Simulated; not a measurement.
Method: DFT PBE, scalar-relativistic, plane waves, PAW. All cells share a 420 eV cutoff and Γ-centred k meshes spaced about 0.3 Å⁻¹ or finer (0.25 for metals, 2π included). No spin polarisation.

All energies are static (0 K, no zero-point motion).

Two forms of YTaTe₂I were relaxed alike.

A.

Space group P3m1 (No. 156). a = 4.022 Å, b = 4.022 Å, c = 12.089 Å, α = 90.00°, β = 90.00°, γ = 120.00°
```tsv
atom	site	symmetry	x	y	z
Y	1a	3m.	0.0000	0.0000	0.2262
Ta	1b	3m.	0.3333	0.6667	0.6078
Te	1b	3m.	0.3333	0.6667	0.3820
Te	1a	3m.	0.0000	0.0000	0.7283
I	1c	3m.	0.6667	0.3333	0.0557
```

B.

Space group P3m1 (No. 156). a = 4.026 Å, b = 4.026 Å, c = 10.976 Å, α = 90.00°, β = 90.00°, γ = 120.00°
```tsv
atom	site	symmetry	x	y	z
Y	1b	3m.	0.3333	0.6667	0.0231
Ta	1a	3m.	0.0000	0.0000	0.3645
Te	1c	3m.	0.6667	0.3333	0.2206
Te	1a	3m.	0.0000	0.0000	0.8586
I	1c	3m.	0.6667	0.3333	0.5332
```

Task: Which is lower in energy, and by how much?

Result: A is lower, by 50 meV/atom. A has space group P3m1 (No. 156), 33.9 Å³/atom and no gap on its mesh; B has space group P3m1 (No. 156), 30.8 Å³/atom and no gap. Counting I or Te atoms around Ta and Y (for each partner element, those within 1.25 times its shortest distance or 1.15 times the sum of covalent radii, where it is the nearest in units of that sum or under 1.3), A has Y 6, Ta 4 and B has Y 6, Ta 6. In A, Y is surrounded by 3 Te at 2.99 Å and 3 I at 3.10 Å; Ta is surrounded by 4 Te at 2.73–2.74 Å; Te on its first site is surrounded by 1 Ta at 2.73 Å and 3 Y at 2.99 Å; I has 3 Y at 3.10 Å; 1 more site not described. In B, around Y lie 3 Te at 2.94 Å and 3 Te at 3.18 Å; Ta has 3 Te at 2.81 Å and 3 I at 2.97 Å; around Te on its first site lie 3 Ta at 2.81 Å, 3 Y at 3.18 Å and 1 I at 3.43 Å; I has 3 Ta at 2.97 Å and 1 Te at 3.43 Å; 1 more site not described. Both come from trial cells of a structure search, whose lowest cell (Cmcm, 30.0 Å³/atom) lies 24 meV/atom below the lower of the two.

No dispersion correction is applied, so the spacing and binding between layers, chains or molecules are poorly described (P3m1 at 33.9 Å³/atom, P3m1 at 30.8 Å³/atom), and this can change margins and order among such cells. These runs have no spin–orbit coupling, which can matter for I, Ta and Te. A magnetic state wasn't ruled out in cells without spin, among them P3m1 at 33.9 Å³/atom, P3m1 at 30.8 Å³/atom. Cells relaxed within their symmetry can be saddle points. Some candidate types were left out of the draw beforehand, so a known form may be missing.

Timing: 3 of the runs behind this (PBE cell relaxation; inputs of 5 to 10 atoms) took 4.9 to 12 min of wall time each, on one thread of Arm Neoverse V1. Launch command: `dft run input.yaml --threads 1 --pin off --max-ram 2560MiB --backend cpu --events-out ev --progress --plain --runs-dir out`. The hosts were shared with other jobs. The program was a development build.
